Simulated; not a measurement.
NaCl built on the NiAs prototype, relaxed with r2SCAN: the symmetry is P6_3/mmc (No. 194, hexagonal); conventional cell a = 3.892 Å, c = 6.737 Å, 22.10 Å³ an atom. Na has 6 Cl at 2.81 Å; Cl has 6 Na at 2.81 Å. The primitive cell holds 4 atoms in 88.39 Å³. (Calculated; spin-unpolarised; the phase may be known or hypothetical.)

Computed values: PBE gives a gap of 5.07 eV and PBE0 (25 % exact exchange) 7.17 eV; one over PBE's mean ε∞ is 0.397. HSE06 (6×6×4) gives a least gap of 6.45 eV, direct. r2SCAN's ε∞ is 2.41. PBEsol's static dielectric constant, on its own cell and averaged over directions, is 6.0.

Problem. What is the density?

Solution. The cell holds 2 Na, 2 Cl: M = 2×22.990 + 2×35.450 = 116.88 u in V = 88.39 Å³. ρ = 1.66054 × M/V = 1.66054 × 116.88/88.39 = 2.196 g/cm³, for the static r2SCAN lattice.

Problem. Taking the gap as linear in the share of unscreened exchange, estimate the gap of the hybrid whose share is 1/ε∞.

Solution. The slope is (7.17 − 5.07)/0.25 = 8.40 eV per unit share, so E_g ≈ 5.07 + 8.40 × 0.397 = 8.40 eV. The run with that share gives 8.43 eV (6×6×4 mesh), +0.03 eV from the straight line.

Problem. At what wavelength does absorption set in by HSE06, excitons left aside?

Solution. λ = 1239.84 eV nm/E: 192 nm for the least gap. That lies in the ultraviolet, so by this gap the crystal is transparent to visible light.

Problem. What refractive index and reflectivity at normal incidence follow, below the gap and above the phonons?

Solution. n = √2.41 = 1.552; R = ((n − 1)/(n + 1))² = (0.552/2.552)² = 4.7 % a face.

Problem. As a gate dielectric 3 nm thick, what equivalent oxide thickness and capacitance would it have, with 3.9 for amorphous SiO₂?

Solution. EOT = t × 3.9/κ = 3 × 3.9/6.0 = 1.95 nm; C/A = ε₀κ/t = 8.854 × 6.0/3 = 17.7 fF/µm². This takes the ideal crystal's mean κ, without interface layers.

The meshes of the hybrids are coarse, so their gaps aren't converged to the digits shown.

Timing: 11 timed runs behind this took 2.8 s to 1.7 min of wall time each (median 30 s), on 2 threads of Arm Neoverse V1. Of these: PBEsol relaxation (4 atoms), 3.4 s; PBE band structure (4 atoms), 4.5 s; r2SCAN relaxation (4 atoms), 9.9 s; PBEsol phonon run, 44 s; PBE0 single point (4 atoms), 73 s; HSE06 single point (4 atoms), 75 s. Launch command: `dft run input.yaml --threads 2 --pin off --max-ram 2211MiB --backend cpu --events-out ev --progress --plain --runs-dir out`. This isn't a like-for-like benchmark. The hosts were shared, and the program was a development build.
